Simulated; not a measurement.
## HBr: before and after

These are results of DFT PBE, scalar-relativistic, plane waves, PAW, not measurements. Settings: cutoff 420 eV, Γ-centred meshes no coarser than 0.19 Å⁻¹ for metals and 0.3 Å⁻¹ for insulators (2π included), Gaussian smearing.

The start was the AuCd (B19) type (Pmma, No. 51), relaxed within its symmetry. A cell of 8 atoms (2 times the primitive one) was then disturbed at random, relaxed without symmetry and relaxed once more on a fine mesh. No dispersion correction is applied, so the spacing between layers, chains or molecules is poorly fixed, and with it the volume and density.

Before:

```cif
data_structure
_symmetry_space_group_name_H-M 'Pmma'
_symmetry_Int_Tables_number 51
_cell_length_a 6.7153
_cell_length_b 3.2478
_cell_length_c 6.4421
_cell_angle_alpha 90.000
_cell_angle_beta 90.000
_cell_angle_gamma 90.000
_cell_volume 140.50
loop_
_atom_site_label
_atom_site_type_symbol
_atom_site_symmetry_multiplicity
_atom_site_Wyckoff_symbol
_atom_site_fract_x
_atom_site_fract_y
_atom_site_fract_z
_atom_site_occupancy
H1 H 2 e 0.75000 0.00000 0.34283 1
Br1 Br 2 f 0.75000 0.50000 0.25363 1
```

After:

Space group P1 (No. 1). a = 5.759 Å, b = 6.802 Å, c = 7.546 Å, α = 93.22°, β = 90.19°, γ = 90.02°
| atom | site | symmetry | x | y | z |
| --- | --- | --- | --- | --- | --- |
| H | 1a | 1 | 0.1641 | 0.0885 | 0.6865 |
| H | 1a | 1 | 0.4385 | 0.4274 | 0.6511 |
| H | 1a | 1 | 0.9371 | 0.0726 | 0.3487 |
| H | 1a | 1 | 0.6632 | 0.4115 | 0.3138 |
| Br | 1a | 1 | 0.3785 | 0.3420 | 0.8195 |
| Br | 1a | 1 | 0.0216 | 0.9256 | 0.6094 |
| Br | 1a | 1 | 0.8757 | 0.1580 | 0.1803 |
| Br | 1a | 1 | 0.5212 | 0.5744 | 0.3905 |

Q: Is this a distortion of the same structure or a reconstruction, and what lowers the energy?

A: A reconstruction, from Pmma (No. 51) to P1 (No. 1). Each Br has on average 1 H contacts in place of 2, shorter on average (1.72 → 1.47 Å).

Q: What does it gain?

A: 214 meV/atom, with the volume going from 35.13 to 36.89 Å³/atom. Against the elements the energy goes from -0.04 to -0.25 eV/atom.

Cost: 4 runs of about 14 core-minutes in all, on Intel Xeon Platinum 8375C (Ice Lake) (shared hosts).